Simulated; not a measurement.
Input

```yaml
crystal:
  lattice:
    - [0.0, 2.7021315425, 2.7021315425]
    - [2.7021315425, 0.0, 2.7021315425]
    - [2.7021315425, 2.7021315425, 0.0]
  atoms:
    - { symbol: Pd, position: [0.0, 0.0, 0.0], spin: 0.5 }
    - { symbol: Pd, position: [0.5, 0.5, 0.5], spin: -0.5 }
hamiltonian:
  xc: revpbe
  pseudopotentials:
    kind: paw
    paw:
      Pd: "pseudopotentials/Pd.paw"
basis:
  ecutwfc: 420
  fft_grid_basis: typed
kpoints:
  mp_grid: { grid: [12, 12, 12], shift: [0, 0, 0] }
magnetization:
  spin_polarized: true
scf:
  occupations: { method: fermi_dirac, width: 0.05 }
  lower_state_search: "off"
output:
  stress: true
  write_density: true
  write_potential: true
  elf: true
  volumetric_format: npy
```

Terminal output

```
Engine: dft, x86_64-unknown-linux-gnu
Pseudopotentials: kind: paw
Pseudopotential: Pd, paw, valence charge 18, recommended cutoff 420 eV (normal) 
Functional definition: revPBE
  parameter kappa = 1.245
  parameter beta = 0.06672455060314922
  exchange = pbe_x(kappa = kappa, mu = beta*pi^2/3)
  correlation = pbe_c(beta = beta)
Crystal: 2 atoms, lattice volume = 39.459 Å³
Basis set: ecut = 420 eV, 749 PW (Γ)
Bands: 23, of which v1, the nominal top of the filled ones, is band 18 counted from 1 (17 counted from 0)
Symmetry: 48 space group operations
Space group: Fm-3m (ITA 225), of the structure as read, at distance tolerance 3.4e-5 Å
Magnetic group: BNS 225.121 (UNI 1623), of the structure as read, at distance tolerance 3.4e-5 Å
k-points: 72 of 1728
Non-local potential: Pd, projectors of the file, l = 0: 2, l = 1: 2, l = 2: 2, l = 3: 1
PAW form: soft (Blöchl's): semilocal exchange-correlation on the pseudo side does not see the compensation charge
PAW frozen core: Pd, regenerated for the run's functional, and the local potential with it (the file was generated under x = pbe(κ = 0.804, μ = 0.2195149727645171), c = pbe(β = 0.06672455060314922))
PAW one-centre angular grid: Pd, 590 points (default); XC on 64 Gauss nodes
Initial density: superposition of atomic densities (chi_scale 0.1, normalization cell)
Starting moments: Σ|m| = 1 μB on 2 of 2 sites
Starting magnetic order: antiferromagnet; a translation exchanges its spin sublattices: spin-degenerate at every k-point
Initial wavefunctions: pseudopotential atomic-orbital guess
Functional: x = revpbe(κ = 1.245, μ = 0.2195149727645171), c = pbe(β = 0.06672455060314922)
the translation (0.5, 0.5, 0.5) carries every atom to within crystal.symmetry.tolerance of an atom of its element with the starting moment reversed, but both spin channels are solved: the dense FFT box has an odd point count along it
SCF iter   1: F=—  HF=-13957.288365 eV  |F-HF|=—  |Δ(HF+E_count)|=         —  Δρ=6.85e-2 (↑6.85e-2 ↓6.85e-2)  dr2=7.28e0  dr2_m=1.97e-1  M=-0.000 μB ∫|m|=0.272 μB  β_m=0.30  ethr=3.10e-3  ⟨swp⟩=5.5  Hψ=13336  notcnv=0
spin=Collinear: Kerker preconditioning applied to the charge; magnetization (m = ρ↑ − ρ↓) channel mixes plain (no charge-response kernel on spin).
SCF iter   2: F=—  HF=-13956.094494 eV  |F-HF|=—  |Δ(HF+E_count)|=    1.19e0  Δρ=3.91e-2 (↑3.91e-2 ↓3.91e-2)  dr2=2.06e0  dr2_m=1.25e-1  M=0.000 μB ∫|m|=0.191 μB  β_m=0.30  ethr=3.10e-3  ⟨swp⟩=2.0  Hψ=6394  notcnv=0  defer=4
SCF iter   3: F=—  HF=-13955.655448 eV  |F-HF|=—  |Δ(HF+E_count)|=   4.39e-1  Δρ=1.97e-2 (↑1.97e-2 ↓1.97e-2)  dr2=1.43e-1  dr2_m=7.70e-2  M=-0.000 μB ∫|m|=0.135 μB  β_m=0.30  ethr=3.10e-3  ⟨swp⟩=2.1  Hψ=5644  notcnv=0  defer=4
...
SCF 1 converged in 15 iterations: F = -13955.677610 eV  dr2 = 8.14e-10
SCF converged after 15 iterations
Magnetization: 0.0000 μB (18.0000 up, 18.0000 down)
Absolute magnetization: 0.0000 μB (∫|ρ↑−ρ↓|, with the PAW one-centre terms)
Spin contamination: 0.0000 ħ² per cell (⟨S²⟩ above its minimum at these occupations)
Per-site moments (μB) at R_I (Å): [(-6.904377671385642e-7, 1.11462926128125), (7.793051916846073e-7, 1.11462926128125)]
Free energy (F): -13955.677610 eV
Harris-Foulkes:  -13955.677610 eV  (|F-HF|=6.44e-10)
Internal energy: -13955.649918 eV  (E = F + TS)
E sigma→0 (E₀):  -13955.663764 eV
Entropy (-TS):   -0.027691 eV (-13.846 meV/atom)
Fermi energy:    13.459003 eV
--- Per-component energies (eV) ---
  E_band       = -480.566416
  E_kinetic    = 1025.765769
  E_local      = -4477.860067  (includes V_loc(G=0)·N_el)
  E_nonlocal   = 435.085370
  E_hartree    = 1808.040824
  E_xc         = -334.759503
  E_vxc        = -418.962816  (∫ρ·V_xc dr)
  E_paw        = -7512.904532  (= ΣΔE_a)
  E_vpaw       = -660.676921  (= ΣTr[D̂ρ^β])
  E_aug_tail   = 0.000426  (compensation charges beyond the density's cutoff)
  E_ewald      = -4898.861882
  E_core_change = -0.156323  (= ΣΔE_core)
  E_smearing   = -0.027691  (= −TS)
  E_closure    = -0.000000  (closes the sum)
  Σ components = -13955.677610   (vs F -13955.677610, Δ=0.00e0)
--- Stress (GPa, compression-positive) ---
       -6.623126       0.000000      -0.000000
       -0.000000      -6.623126      -0.000000
        0.000000       0.000000      -6.623126
  P = ⅓ Tr σ = -6.6231 GPa (-66.231 kbar)
--- Band table (eV; the first three rows and the last of 144) ---
  k-point 0 ↑: bands = ["-70.1365", "-70.0670", "-35.9472", "-35.9472", "-35.9472", "-35.7369", "-35.7369", "-35.7369", "8.2110", "9.6302", "9.6302", "10.2235", "10.2235", "10.2235", "13.4354", "13.4354", "13.4354", "14.4685", "14.4685", "23.9231", "23.9231", "23.9231", "24.5779"]
  k-point 1 ↑: bands = ["-70.1353", "-70.0682", "-35.9442", "-35.9438", "-35.9438", "-35.7409", "-35.7406", "-35.7406", "8.3366", "9.6844", "9.6844", "10.2349", "10.2800", "10.2800", "13.3803", "13.3912", "13.3912", "14.3328", "14.3328", "23.0618", "24.0170", "24.0170", "24.6799"]
  k-point 2 ↑: bands = ["-70.1318", "-70.0716", "-35.9349", "-35.9337", "-35.9337", "-35.7529", "-35.7515", "-35.7515", "8.7046", "9.8462", "9.8462", "10.2737", "10.4450", "10.4450", "13.2307", "13.2591", "13.2591", "13.9600", "13.9600", "21.2276", "24.2618", "24.2618", "25.0257"]
  k-point 71 ↓: bands = ["-70.1014", "-70.1014", "-35.9884", "-35.9884", "-35.8456", "-35.8456", "-35.7047", "-35.7047", "10.2977", "10.2977", "10.4480", "10.4480", "11.9068", "11.9068", "12.2748", "12.2748", "12.9429", "12.9429", "16.6157", "16.6157", "18.0221", "18.0221", "28.4702"]
```

Command:

```sh
dft run input.yaml --threads 2 --pin off --max-ram 5120MiB --backend cpu --events-out ev --progress --plain --runs-dir out
```

On 2 threads of Intel(R) Xeon(R) 6975P-C (Granite Rapids) (shared host) this took about 3.3 s of wall time and 6.2 s of CPU time.
